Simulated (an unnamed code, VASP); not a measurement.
Two plane-wave programs on SiGe

The input INCAR:

```
  ALGO = Normal
  DIPOL = 0.5 0.5 0.500
  EDIFF = 1E-6
  ENCUT = 520
  GGA = PE
  IDIPOL = 3
  ISIF = 2
  ISMEAR = 0
  IVDW = 12
  LASPH = T
  LCHARG = F
  LDIPOL = T
  LREAL = F
  LWAVE = F
  NBANDS = 16
  NELM = 100
  PREC = Accurate
  SIGMA = 0.1
```

The input KPOINTS:

```
k-points
0
Gamma
  12 12 1
```

Contents of POSCAR:

```
SiGe
1.0
    3.9770000000      0.0000000000      0.0000000000
   -1.9885000000      3.4441830309      0.0000000000
    0.0000000000      0.0000000000     28.0000000000
Si Ge
1 1
Direct
    0.3333333333      0.6666666667      0.5000000000
    0.6666666667      0.3333333333      0.5000000000
```

Input for the unnamed code:

```yaml
crystal:
  lattice:
    - [3.977, 0.0, 0.0]
    - [-1.9885, 3.4441830309, 0.0]
    - [0.0, 0.0, 28.0]
  atoms:
    - { symbol: Si, position: [0.3333333333, 0.6666666667, 0.5] }
    - { symbol: Ge, position: [0.6666666667, 0.3333333333, 0.5] }
  periodic: [true, true, false]
basis:
  ecutwfc: 420
kpoints:
  mp_grid: { grid: [12, 12, 1] }
hamiltonian:
  xc: pbe
  dispersion: d3bj
scf:
  occupations: { method: gaussian, width: 0.1 }
output:
  forces: true
  stress: true
  eigenvalues: true
```

Alike in both runs: task single point; functional PBE; dispersion D3(BJ); k mesh 12 × 12 × 1; occupations gaussian, width 0.1 eV; no spin polarisation.

```csv
,VASP,unnamed code
version,VASP 6.6.1,unnamed code
potentials or method,"VASP PAW PBE potentials, release 64 (Si, Ge_d)","scalar-relativistic, plane waves, PAW"
plane-wave cutoff (eV),520,420
valence electrons in the cell,18,18
```

VASP gave:

```
gap on the k mesh at the Fermi level (eV)  : none
work function, face that differs most (eV) : 4.49
```

Q: Estimate the unnamed code's values.

A: gap on the k mesh at the Fermi level (eV): none; work function, face that differs most (eV): 4.50.

A gap of «none» marks a metal or a gap that the smearing closes.

Run times:

|  | unnamed code | VASP |
| --- | --- | --- |
| wall time | 9.5 s | not given |
| run on | 1 thread | 1 core |
| processor | Arm Neoverse V1 | Intel Xeon Platinum 8488C (Sapphire Rapids) |
| launch command | `dft run input.yaml --threads 1 --pin off --max-ram 3072MiB --backend cpu --events-out ev --progress --plain --runs-dir out` | `mpirun -np 1 vasp_std > vasp.out` |

Each run was timed once on a shared host, so it is rough. A run may also have computed things that aren't shown. The unnamed code was a development build. These times show the scale of the cost.
